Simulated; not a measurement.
Input

```yaml
crystal:
  lattice:
    - [0.0, 2.9042439314, 2.9042439314]
    - [2.9042439314, 0.0, 2.9042439314]
    - [2.9042439314, 2.9042439314, 0.0]
  atoms:
    - { symbol: Pd, position: [0.125, 0.125, 0.125], spin: 0.458, spin_axis: [0, 0, 1] }
    - { symbol: Pd, position: [0.875, 0.875, 0.875], spin: 0.458, spin_axis: [0, 0, 1] }
hamiltonian:
  xc: pbe
  pseudopotentials:
    kind: paw_fr
    paw:
      Pd: "pseudopotentials/Pd.paw"
basis:
  ecutwfc: 420
  fft_grid_basis: typed
kpoints:
  mp_grid: { grid: [9, 9, 9], shift: [0, 0, 0] }
magnetization:
  noncollinear: true
  spin_orbit: true
scf:
  occupations: { method: fermi_dirac, width: 0.05 }
```

Output

```
Engine: dft, x86_64-unknown-linux-gnu
Pseudopotentials: kind: paw_fr
Pseudopotential: Pd, paw_fr, valence charge 18, recommended cutoff 420 eV (normal) 
Functional definition: PBE
  parameter kappa = 0.804
  parameter beta = 0.06672455060314922
  exchange = pbe_x(kappa = kappa, mu = beta*pi^2/3)
  correlation = pbe_c(beta = beta)
Crystal: 2 atoms, lattice volume = 48.992 Å³
Basis set: ecut = 420 eV, 941 PW (Γ)
Bands: 44, of which v1, the nominal top of the filled ones, is band 36 counted from 1 (35 counted from 0)
Symmetry: 8 space group operations + 8 with time reversal
Magnetic group: BNS 141.557 (UNI 1217), of the structure as read, at distance tolerance 3.7e-5 Å
k-points: 75 of 729 (time reversal used)
Projection manifold: j_resolved (fully-relativistic pseudo-atomic orbitals)
Non-local potential: Pd, projectors of the file, l = 0: 2, l = 1: 4, l = 2: 4, l = 3: 2
PAW form: soft (Blöchl's): semilocal exchange-correlation on the pseudo side does not see the compensation charge
PAW one-centre angular grid: Pd, 590 points (default); XC on 64 Gauss nodes
Initial density: superposition of atomic densities (chi_scale 0.1, normalization cell)
Starting moments: Σ|m| = 0.916 μB on 2 of 2 sites
Initial wavefunctions: pseudopotential atomic-orbital guess
Functional: x = pbe(κ = 0.804, μ = 0.2195149727645171), c = pbe(β = 0.06672455060314922)
SCF iter   1: F=—  HF=-13949.658270 eV  |F-HF|=—  |Δ(HF+E_count)|=         —  Δρ=1.27e-1  dr2=9.74e0  dr2_m=5.48e-3  ethr=3.10e-3  |M|=9.01e-1 ∫|m|=9.05e-1 μB  |m|>n=0.0e0 m-floor=0.0e0 τ_xc=0.0e0 mc-row=0.0e0  β_m=1.00  ⟨swp⟩=9.6  Hψ=17323  notcnv=0  defer=29
SCF iter   2: F=—  HF=-13948.060818 eV  |F-HF|=—  |Δ(HF+E_count)|=    1.60e0  Δρ=6.07e-2  dr2=2.36e0  dr2_m=5.53e-3  ethr=3.10e-3  |M|=9.99e-1 ∫|m|=1.02e0 μB  |m|>n=0.0e0 m-floor=0.0e0 τ_xc=4.9e-5 mc-row=0.0e0  β_m=1.00  ⟨swp⟩=2.4  Hψ=6072  notcnv=0  defer=116
SCF iter   3: F=—  HF=-13947.583727 eV  |F-HF|=—  |Δ(HF+E_count)|=   4.77e-1  Δρ=2.11e-2  dr2=1.08e-1  dr2_m=1.35e-3  ethr=3.10e-3  |M|=9.20e-1 ∫|m|=9.53e-1 μB  |m|>n=0.0e0 m-floor=0.0e0 τ_xc=1.0e-4 mc-row=0.0e0  β_m=0.30  ⟨swp⟩=2.1  Hψ=5356  notcnv=0  defer=113
SCF iter   4: F=—  HF=-13947.583117 eV  |F-HF|=—  |Δ(HF+E_count)|=   6.09e-4  Δρ=5.16e-3  dr2=1.08e-2  dr2_m=7.71e-4  ethr=3.01e-4  |M|=9.16e-1 ∫|m|=9.49e-1 μB  |m|>n=0.0e0 m-floor=0.0e0 τ_xc=1.8e-4 mc-row=0.0e0  β_m=0.30  ⟨swp⟩=2.1  Hψ=6661  notcnv=0  defer=152
SCF iter   5: F=—  HF=-13947.580776 eV  |F-HF|=—  |Δ(HF+E_count)|=   2.34e-3  Δρ=2.58e-3  dr2=4.42e-4  dr2_m=7.51e-4  ethr=2.99e-5  |M|=9.01e-1 ∫|m|=9.35e-1 μB  |m|>n=0.0e0 m-floor=0.0e0 τ_xc=2.6e-4 mc-row=0.0e0  β_m=0.30  ⟨swp⟩=2.1  Hψ=4824  notcnv=0  defer=152
SCF iter   6: F=—  HF=-13947.582040 eV  |F-HF|=—  |Δ(HF+E_count)|=   1.26e-3  Δρ=2.01e-3  dr2=2.50e-5  dr2_m=4.55e-4  ethr=1.23e-6  |M|=8.97e-1 ∫|m|=9.31e-1 μB  |m|>n=0.0e0 m-floor=0.0e0 τ_xc=3.1e-4 mc-row=0.0e0  β_m=0.30  ⟨swp⟩=2.0  Hψ=4674  notcnv=0  defer=150
SCF iter   7: F=—  HF=-13947.582183 eV  |F-HF|=—  |Δ(HF+E_count)|=   1.43e-4  Δρ=1.57e-3  dr2=8.16e-7  dr2_m=2.78e-4  ethr=6.94e-8  |M|=8.94e-1 ∫|m|=9.28e-1 μB  |m|>n=0.0e0 m-floor=0.0e0 τ_xc=3.6e-4 mc-row=0.0e0  β_m=0.30  ⟨swp⟩=2.0  Hψ=4588  notcnv=0  defer=150
SCF iter   8: F=—  HF=-13947.582260 eV  |F-HF|=—  |Δ(HF+E_count)|=   7.68e-5  Δρ=1.25e-3  dr2=5.05e-7  dr2_m=1.75e-4  ethr=2.78e-10  |M|=8.91e-1 ∫|m|=9.26e-1 μB  |m|>n=0.0e0 m-floor=0.0e0 τ_xc=3.9e-4 mc-row=0.0e0  β_m=0.30  ⟨swp⟩=3.0  Hψ=9052  notcnv=0
Mixer restart at iter 8: flushing history
spin-set hold released at iteration 8 (site moments contracting): the magnetisation degrees of freedom join the quasi-Newton model from the next iteration; the mixer history was flushed
SCF iter   9: F=—  HF=-13947.582301 eV  |F-HF|=—  |Δ(HF+E_count)|=   4.14e-5  Δρ=1.01e-3  dr2=1.03e-7  dr2_m=1.15e-4  ethr=1.40e-9  |M|=8.89e-1 ∫|m|=9.23e-1 μB  |m|>n=0.0e0 m-floor=0.0e0 τ_xc=4.2e-4 mc-row=0.0e0  β_m=0.62  ⟨swp⟩=2.0  Hψ=5641  notcnv=0  defer=150
SCF iter  10: F=—  HF=-13947.582367 eV  |F-HF|=—  |Δ(HF+E_count)|=   6.60e-5  Δρ=2.04e-4  dr2=2.15e-5  dr2_m=3.72e-6  ethr=2.78e-10  |M|=8.80e-1 ∫|m|=9.15e-1 μB  |m|>n=0.0e0 m-floor=0.0e0 τ_xc=5.0e-4 mc-row=0.0e0  β_m=0.56  ⟨swp⟩=4.0  Hψ=10418  notcnv=0
SCF iter  11: F=—  HF=-13947.582364 eV  |F-HF|=—  |Δ(HF+E_count)|=   3.18e-6  Δρ=1.31e-4  dr2=2.39e-6  dr2_m=1.93e-6  ethr=2.85e-10  |M|=8.79e-1 ∫|m|=9.13e-1 μB  |m|>n=0.0e0 m-floor=0.0e0 τ_xc=5.0e-4 mc-row=0.0e0  β_m=0.70  ⟨swp⟩=3.8  Hψ=9272  notcnv=0  defer=150
SCF iter  12: F=—  HF=-13947.582366 eV  |F-HF|=—  |Δ(HF+E_count)|=   1.40e-6  Δρ=4.25e-5  dr2=9.89e-8  dr2_m=2.03e-7  ethr=2.78e-10  |M|=8.77e-1 ∫|m|=9.11e-1 μB  |m|>n=0.0e0 m-floor=0.0e0 τ_xc=5.0e-4 mc-row=0.0e0  β_m=0.85  ⟨swp⟩=1.0  Hψ=10400  notcnv=0
SCF iter  13: F=—  HF=-13947.582366 eV  |F-HF|=—  |Δ(HF+E_count)|=   1.87e-7  Δρ=7.70e-6  dr2=1.40e-9  dr2_m=6.80e-9  ethr=2.75e-10  |M|=8.76e-1 ∫|m|=9.10e-1 μB  |m|>n=0.0e0 m-floor=0.0e0 τ_xc=5.0e-4 mc-row=0.0e0  β_m=0.92  ⟨swp⟩=3.0  Hψ=7161  notcnv=0
SCF iter  14: F=-13947.582366 eV  HF=-13947.582366 eV  |F-HF|=2.18e-11  |Δ(HF+E_count)|=   7.33e-9  Δρ=4.31e-7  dr2=3.12e-12  dr2_m=2.22e-11  ethr=3.89e-12  |M|=8.76e-1 ∫|m|=9.10e-1 μB  |m|>n=0.0e0 m-floor=0.0e0 τ_xc=5.0e-4 mc-row=0.0e0  ⟨swp⟩=3.0  Hψ=7795  notcnv=0
SCF 1 converged in 14 iterations: F = -13947.582366 eV  dr2 = 3.12e-12
SCF converged after 14 iterations
Magnetization: |M| = 0.8763 μB,  M = (-0.0000, +0.0000, +0.8763) μB
Absolute magnetization: 0.9103 μB (∫|m|, with the PAW one-centre terms)
  site 0: m = (-0.0000, -0.0000, +0.4264) μB, |m| = 0.4264 μB  (R = 1.04 Å)
  site 1: m = (-0.0000, +0.0000, +0.4264) μB, |m| = 0.4264 μB  (R = 1.04 Å)
Free energy (F): -13947.582366 eV
Harris-Foulkes:  -13947.582366 eV  (|F-HF|=2.18e-11)
Internal energy: -13947.543615 eV  (E = F + TS)
E sigma→0 (E₀):  -13947.562990 eV
Entropy (-TS):   -0.038751 eV (-19.376 meV/atom)
Fermi energy:    10.015779 eV
--- Per-component energies (eV) ---
  E_band       = -617.723113
  E_kinetic    = 1027.171680
  E_local      = -5486.202354  (includes V_loc(G=0)·N_el)
  E_nonlocal   = 433.901266
  E_hartree    = 2243.653349
  E_xc         = -334.324544
  E_vxc        = -418.912528  (∫ρ·V_xc dr)
  E_paw        = -7504.967330  (= ΣΔE_a)
  E_vpaw       = -660.988235  (= ΣTr[D̂ρ^β])
  E_aug_tail   = 0.000375  (compensation charges beyond the density's cutoff)
  E_ewald      = -4326.776055
  E_smearing   = -0.038751  (= −TS)
  E_closure    = -0.000000  (closes the sum)
  Σ components = -13947.582366   (vs F -13947.582366, Δ=0.00e0)
```

The run behind this (2 atoms in its input) needed 78 s of wall time on one thread (processor not recorded). The program was a development build.
